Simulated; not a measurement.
Structure: GeClBr (Janus 1T monolayer), at its r2SCAN minimum. In-plane lattice: a = 3.962 Å, b = 3.962 Å, γ = 120.0°; thickness between the outer nuclei 3.07 Å. Around Ge lie 3 Cl at 2.70 Å and 3 Br at 2.82 Å; around Cl lie 3 Ge at 2.70 Å; around Br lie 3 Ge at 2.82 Å.

```yaml
crystal:
  lattice:
    - [3.96220, 0.00000, 0.00000]
    - [-1.98110, 3.43136, 0.00000]
    - [0.00000, 0.00000, 29.27131]
  atoms:
    - { symbol: Ge, position: [0.00000, 0.00000, 0.30989] }
    - { symbol: Cl, position: [0.33333, 0.66667, 0.35869] }
    - { symbol: Br, position: [0.66667, 0.33333, 0.25383] }
```
The sheet repeats along a and b alone.

The questions ask for values computed with a PAW code on this geometry. These are computed values for a non-magnetic cell that may be hypothetical; none is a measurement.

Given (12×12×1 mesh): PBE gives an indirect gap of 2.54 eV, from K–Γ (0.60 of the way from K) to Γ; the least direct gap is 3.07 eV at Γ–M (0.10 of the way from Γ).

(1) What does PBE+SOC give for the gap (12×12×1 mesh)?

(2) How does the gap change from PBE to r2SCAN (12×12×1)?

(3) Estimate the gap with HSE06 on 6×6×1.

(4) How does the gap change from PBE to r2SCAN0 (6×6×1)?

(5) Order these levels by the gap that they give, smallest first.
A. LDA
B. PBE0
C. r2SCAN
D. r2SCAN0
E. PBE
F. HSE06

## Answers

(1) PBE+SOC gives an indirect gap of 2.46 eV, from K–Γ (0.56 of the way from K) to Γ; the least direct gap is 2.98 eV at Γ–M (0.10 of the way from Γ). The gap differs by -0.08 eV from PBE's.

(2) With r2SCAN the valence top lies at K–Γ (0.56 of the way from K) and the conduction bottom at Γ, 2.86 eV higher; the smallest vertical gap, at Γ–M (0.10 of the way from Γ), is 3.39 eV. The gap differs by +0.32 eV from PBE's.

(3) The HSE06 gap is indirect, 3.40 eV (K–Γ (0.56 of the way from K) to Γ), below the direct gap of 3.93 eV at Γ–M (0.10 of the way from Γ). The gap differs by +0.86 eV from PBE's.

(4) With r2SCAN0 the valence top lies at K–Γ (0.56 of the way from K) and the conduction bottom at Γ, 4.30 eV higher; the smallest vertical gap, at Γ–M (0.10 of the way from Γ), is 4.84 eV. The gap differs by +1.76 eV from PBE's.

(5) A (2.39 eV), E (2.54 eV), C (2.86 eV), F (3.40 eV), B (4.10 eV), D (4.30 eV).

Only the levels marked +SOC include spin-orbit coupling.

Where an edge lies off the special points, it is a point of the mesh or the k point where a search put PBE's edge or least direct gap, reused for the other functionals, whose own edges may lie a little apart.

The meshes of the hybrids are coarse, so their gaps aren't converged to the digits shown.

Set aside, since their points miss a band edge that the other levels read or their mesh is too coarse: LC-ωPBE.

Cost: 9 timed runs behind this (inputs of 3 atoms) took 6.1 s to 3.4 min of wall time each (median 33 s), on 4 threads of Intel Xeon Platinum 8259CL (Skylake/Cascade Lake). Among them: LDA single point, 6.1 s; PBE band structure, 7.6 s; r2SCAN relaxation, 33 s; PBE relaxation, 38 s; PBE0 single point, 2.9 min; r2SCAN0 single point, 3.4 min. Launch command: `dft run input.yaml --threads 4 --pin off --max-ram 5529MiB --backend cpu --events-out ev --progress --plain --runs-dir out`. Each time covers all that its run computed. The hosts were shared, and the program was a development build.
